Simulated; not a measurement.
The elements of this relaxed trial crystal are hidden behind letters.

```
lattice vectors (Å)
   3.0291    0.0000    0.0000
   0.0000    6.6412    0.0000
   0.0000    0.0000    6.6464
fractional positions
X 0.0000 0.0000 0.0000
X 0.0000 0.5000 0.5000
X 0.5000 0.5000 0.0000
Z 0.5000 0.0000 0.5000
Q 0.0000 0.6933 0.0000
Q 0.0000 0.2050 0.5000
Q 0.5000 0.5000 0.6941
Q 0.5000 0.0000 0.1865
Q 0.0000 0.3067 0.0000
Q 0.0000 0.7950 0.5000
Q 0.5000 0.5000 0.3059
Q 0.5000 0.0000 0.8135
```

The calculation used DFT PBE, scalar-relativistic, plane waves, PAW. Cutoff 420 eV, Γ-centred 10×4×4 mesh (12-atom cell), Gaussian smearing of 0.02 eV, no spin polarisation.

- Space group: Pmmm (No. 47)
- Conventional cell: a = 3.029 Å, b = 6.641 Å, c = 6.646 Å
- Volume per atom: 11.14 Å³
- Density: 4.85 g/cm³
- Energy over the elements: −2.642 eV/atom
- Gap on the 10×4×4 mesh of the 12-atom cell: 1.77 eV

Energies are uncorrected and count from the elements' standard states at the same level.

Problem. X is a d-block element of period 4, Z is a p-block element of period 5 and Q is a p-block element of period 2. Which elements are they?

Solution. X = Ti, Z = Sn, Q = O, so the formula is Ti3SnO8. Density times volume gives a mean mass of 4.85 × 11.14/1.6605 = 32.5 u per atom, and this set has 32.5 u. Around Ti on its first site lie 6 O at 1.96–2.04 Å; Sn is surrounded by 6 O at 2.04–2.08 Å; around O on a site of symmetry m2m lie 3 Ti at 1.99–2.04 Å; 5 more sites not described. Other sets within the hints have nearly the same mass, so mass alone doesn't settle it; this one was computed.

Kohn–Sham gaps at this level usually fall short of measured ones. A structure relaxed within its symmetry needn't be a true minimum.

Wall times with 12 atoms in the input, where recorded: PBE single point, 6.1 s; PBE cell relaxation (2 runs), 5 to 28 s each. They ran on 4 threads of AMD EPYC 9R45 (Zen 5). Launch command: `dft run input.yaml --threads 4 --pin off --max-ram 8192MiB --backend cpu --events-out ev --progress --plain --runs-dir out`. This isn't a like-for-like benchmark. The hosts were shared, so the times are rough. The program was a development build.
